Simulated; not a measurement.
Is this Co3Si4Ni stable against decomposition?

Computed with DFT PBE, scalar-relativistic, plane waves, PAW. All cells share a 420 eV cutoff and Γ-centred k meshes spaced at most about 0.3 Å⁻¹ (about 0.25 or finer for metals, 2π included). No spin polarisation.

Formation energies are uncorrected and refer to the elements' standard structures at the same level.

These are static total energies at zero pressure. The k mesh leaves some 4 meV/atom of noise in the energy of each metallic cell.

The competitors are the elements and 16 reference phases of this chemical system (from databases or known types, among them Co2Si, Co3Si, CoSi, CoSi2, CoSi3, CoSi4Ni, CoSiNi, Si2Ni), relaxed at the same level; some compounds that the Crystallography Open Database lists (Si12Ni31) aren't among them, so the margin is a lower bound.

The candidate was reached from: Ni/Co ordered on a cell of CoSi.

```cif
data_structure
_symmetry_space_group_name_H-M 'P 1'
_symmetry_Int_Tables_number 1
_cell_length_a 4.4472
_cell_length_b 4.4472
_cell_length_c 4.4472
_cell_angle_alpha 89.813
_cell_angle_beta 89.813
_cell_angle_gamma 89.813
_cell_volume 87.95
loop_
_atom_site_label
_atom_site_type_symbol
_atom_site_fract_x
_atom_site_fract_y
_atom_site_fract_z
_atom_site_occupancy
Co1 Co 0.64376 0.14954 0.85552 1
Co2 Co 0.85552 0.64376 0.14954 1
Co3 Co 0.14954 0.85552 0.64376 1
Si1 Si 0.34456 0.84256 0.15240 1
Si2 Si 0.65872 0.65872 0.65872 1
Si3 Si 0.15240 0.34456 0.84256 1
Si4 Si 0.84256 0.15240 0.34456 1
Ni1 Ni 0.35294 0.35294 0.35294 1
```

Q: Is it stable, and against what?

A: Not stable. Its formation energy is -0.567 eV/atom. The lowest competing mixture at this composition is this:

| phase | space group | source | share of atoms | ΔE_f (eV/atom) |
| --- | --- | --- | --- | --- |
| CoSi | P2_13 (No. 198) | Materials Project | 0.7500 | -0.606 |
| SiNi | Pnma (No. 62) | COD | 0.2500 | -0.505 |

The mixture lies at -0.581 eV/atom, and the candidate lies at least 14 meV/atom above it (13 meV/atom from unrounded values). The candidate matches no cell in the subsets of the Crystallography Open Database and the Materials Project at hand. Whether it is a true minimum wasn't tested by phonons.
